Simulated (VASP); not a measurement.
MgZn2O3:

```xyz
6
Lattice="4.1293 0.0000 0.0000 0.0000 2.9329 0.0000 -0.2077 0.0000 4.9133" Properties=species:S:1:pos:R:3 pbc="T T T"
Mg    2.8453    1.4664    0.6631
Zn    1.9257    1.4664    2.4923
Zn   -0.1622    0.0000    4.8759
O     1.0762    1.4664    4.2583
O     0.7862    0.0000    1.8094
O     3.1250    0.0000    3.0975
```

The cell was built by a generator and needn't be a form met in nature.

```yaml
Program: VASP 6.6.1
Task: relaxation of cell and atoms
Functional: PBE
Potentials_or_basis: VASP PAW PBE potentials, release 64 (Mg, Zn, O)
Cutoff: 520 eV
k_mesh: 4 × 5 × 3
Occupations: gaussian, width 0.15 eV
Spin: no spin polarisation
```

At the start: pressure 33.1 GPa; volume 9.92 Å³/atom.

Q: How do energy, volume and symmetry change on relaxing?

A: Over 24 steps the energy falls by 1455.4 meV/atom and the volume is 10.94 Å³/atom (+10.3 %); space group Pm (No. 6, to 0.05 Å).

Step by step:
| step | energy change (eV) | largest force (eV/Å) | pressure (GPa) | volume (Å³) |
| --- | --- | --- | --- | --- |
| 1 | 0.0000 | 8.0861 | 33.15 | 59.50 |
| 2 | -4.5968 | 2.4137 | -5.34 | 78.43 |
| 3 | -4.6376 | 1.7890 | -4.20 | 76.24 |
| 4 | -5.1073 | 1.7256 | 0.72 | 73.76 |
| 5 | -5.3202 | 1.7274 | 7.63 | 70.90 |
| 6 | -5.6039 | 1.5626 | 4.52 | 72.15 |
| 7 | -5.9348 | 2.7687 | -4.14 | 75.81 |
| 8 | -6.2984 | 3.1065 | -6.52 | 75.44 |
| 9 | -6.4930 | 2.6365 | -8.90 | 74.18 |
| 10 | -6.6279 | 3.1451 | -7.52 | 74.81 |
| 11 | -7.3069 | 2.4935 | -2.57 | 71.34 |
| 12 | -7.6217 | 2.3702 | 4.47 | 67.71 |
| 13 | -8.0442 | 1.7557 | 0.93 | 68.48 |
| 14 | -8.2167 | 1.3364 | -4.02 | 69.63 |
| 15 | -8.2310 | 1.0636 | -2.82 | 69.39 |
| 16 | -8.4508 | 0.7529 | -1.73 | 68.02 |
| 17 | -8.5809 | 1.1764 | 0.84 | 66.35 |
| 18 | -8.5871 | 1.4327 | 2.81 | 65.84 |
| 19 | -8.6902 | 0.4899 | -1.13 | 66.62 |
| 20 | -8.6903 | 0.4994 | -2.24 | 66.61 |
| 21 | -8.7257 | 0.2336 | 1.23 | 65.24 |
| 22 | -8.7257 | 0.2395 | 0.91 | 65.25 |
| 23 | -8.7322 | 0.0743 | -1.13 | 65.67 |
| 24 | -8.7322 | 0.0699 | -0.48 | 65.62 |

Final structure:
```
Mg Zn O
1.0
     4.79733    0.00000   -0.88224
     0.00000    2.96494    0.00000
    -1.38815    0.00000    4.86882
Mg Zn O
1 2 3
Direct
  0.78923 0.50000 0.28262
  0.42144 0.50000 0.55415
  0.11184 0.00000 0.91107
  0.38875 0.50000 0.92484
  0.07373 0.00000 0.28042
  0.71501 0.00000 0.54690
```

Caveat: the k mesh is coarse (spacing up to 0.43 Å⁻¹), so the values aren't converged.

The PBE cell relaxation behind this (6 atoms in its input) needed 2 min on one MPI rank of Intel Xeon 6975P-C (Granite Rapids). Launch command: `mpirun -np 1 vasp_std > vasp.out`. The host was shared, so the time is rough.
